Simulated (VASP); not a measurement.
SrZrO3: electrostatic potential with PBEsol+D3(BJ)

SrZrO3:

```
Sr Zr O
1.0
     4.10913    0.00000    0.00000
     0.00000    4.10913    0.00000
     0.00000    0.00000    4.10913
Sr Zr O
1 1 3
Cartesian
  0.0000 0.0000 0.0000
  2.0546 2.0546 2.0546
  2.0546 2.0546 0.0000
  0.0000 2.0546 2.0546
  2.0546 0.0000 2.0546
```

The cell was built by a generator and needn't be a form met in nature.

* Program: VASP 6.6.1
* Task: electrostatic potential
* Functional: PBEsol
* Dispersion: D3(BJ)
* Potentials or basis: VASP PAW PBE potentials, release 64 (Sr_sv, Zr_sv, O)
* Cutoff: 520 eV
* k mesh: 8 × 8 × 8
* Occupations: gaussian, width 0.02 eV
* Spin: no spin polarisation
* Further INCAR settings: ALGO = Normal; EDIFF = 1e-07

```
Pressure                   : 0.1 GPa
Band gap on the k mesh     : 3.32 eV, indirect (least direct gap 3.57 eV)
Dispersion energy per atom : -0.241 eV
```

Levels at points of the mesh, in eV from the valence-band top:
```csv
k point,band 16,band 17,band 18,band 19,band 20,band 21,band 22,band 23,band 24
"(0.00, 0.00, 0.00)",-1.05,-1.05,-0.25,-0.25,-0.25,3.32,3.32,3.32,4.61
"(0.50, 0.00, 0.00)",-1.91,-1.91,-1.74,-0.39,-0.39,3.80,6.04,6.04,6.42
"(0.50, 0.50, 0.00)",-2.53,-1.47,-1.47,-0.66,-0.08,6.03,6.03,6.69,6.71
"(0.50, 0.50, 0.50)",-3.56,-3.54,0.00,0.00,0.00,6.14,6.14,6.14,7.50
```

Wall time 27 s on 2 MPI ranks on Intel(R) Xeon(R) Platinum 8375C CPU @ 2.90GHz (Ice Lake), with other jobs on the host, peak memory 0.22 GiB a rank.

Caveat: the PAW data sets were made with another functional, which shifts forces and pressure a little. A k mesh can miss the band edges.
